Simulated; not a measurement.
Computed with DFT PBE, scalar-relativistic, plane waves, PAW. All cells share a 420 eV cutoff and Γ-centred k meshes spaced at most about 0.3 Å⁻¹ (about 0.25 or finer for metals, 2π included). No spin polarisation.

All energies are static (0 K, no zero-point motion).

Two relaxed structures of Sr4Ta2O:

A.

```cif
data_structure
_symmetry_space_group_name_H-M 'P4/nmm:1'
_symmetry_Int_Tables_number 129
_cell_length_a 3.7257
_cell_length_b 3.7257
_cell_length_c 30.2339
_cell_angle_alpha 90.000
_cell_angle_beta 90.000
_cell_angle_gamma 90.000
_cell_volume 419.67
loop_
_atom_site_label
_atom_site_type_symbol
_atom_site_symmetry_multiplicity
_atom_site_Wyckoff_symbol
_atom_site_fract_x
_atom_site_fract_y
_atom_site_fract_z
_atom_site_occupancy
Sr1 Sr 2 c 0.50000 0.00000 0.36417 1
Sr2 Sr 2 c 0.00000 0.50000 0.45844 1
Sr3 Sr 2 c 0.00000 0.50000 0.85948 1
Sr4 Sr 2 c 0.00000 0.50000 0.25509 1
Ta1 Ta 2 c 0.00000 0.50000 0.97310 1
Ta2 Ta 2 c 0.50000 0.00000 0.93624 1
O1 O 2 c 0.50000 0.00000 0.45758 1
```

B.

```cif
data_structure
_symmetry_space_group_name_H-M 'P4/nmm:1'
_symmetry_Int_Tables_number 129
_cell_length_a 3.6279
_cell_length_b 3.6279
_cell_length_c 34.2391
_cell_angle_alpha 90.000
_cell_angle_beta 90.000
_cell_angle_gamma 90.000
_cell_volume 450.64
loop_
_atom_site_label
_atom_site_type_symbol
_atom_site_symmetry_multiplicity
_atom_site_Wyckoff_symbol
_atom_site_fract_x
_atom_site_fract_y
_atom_site_fract_z
_atom_site_occupancy
Sr1 Sr 2 c 0.00000 0.50000 0.65090 1
Sr2 Sr 2 c 0.50000 0.00000 0.55007 1
Sr3 Sr 2 c 0.00000 0.50000 0.86509 1
Sr4 Sr 2 c 0.50000 0.00000 0.75128 1
Ta1 Ta 2 c 0.50000 0.00000 0.93733 1
Ta2 Ta 2 c 0.00000 0.50000 0.97595 1
O1 O 2 c 0.50000 0.00000 0.87967 1
```

**Question.** Which is lower in energy, and by how much?

**Answer.** B is lower, by 42 meV/atom. A has space group P4/nmm (No. 129), 30.0 Å³/atom and no gap on its mesh; B has space group P4/nmm (No. 129), 32.2 Å³/atom and no gap. Counting Sr or Ta atoms around O (for each partner element, those within 1.25 times its shortest distance or 1.15 times the sum of covalent radii, where it is the nearest in units of that sum or under 1.3; a plus sign parts groups by distance over the sum of covalent radii), A has O 6 and B has O 1+4. The lower one is the more open, so pressure narrows the difference. Both come from invented guesses.

These runs have no spin–orbit coupling, which can matter for Ta. Cells relaxed within their symmetry can be saddle points.
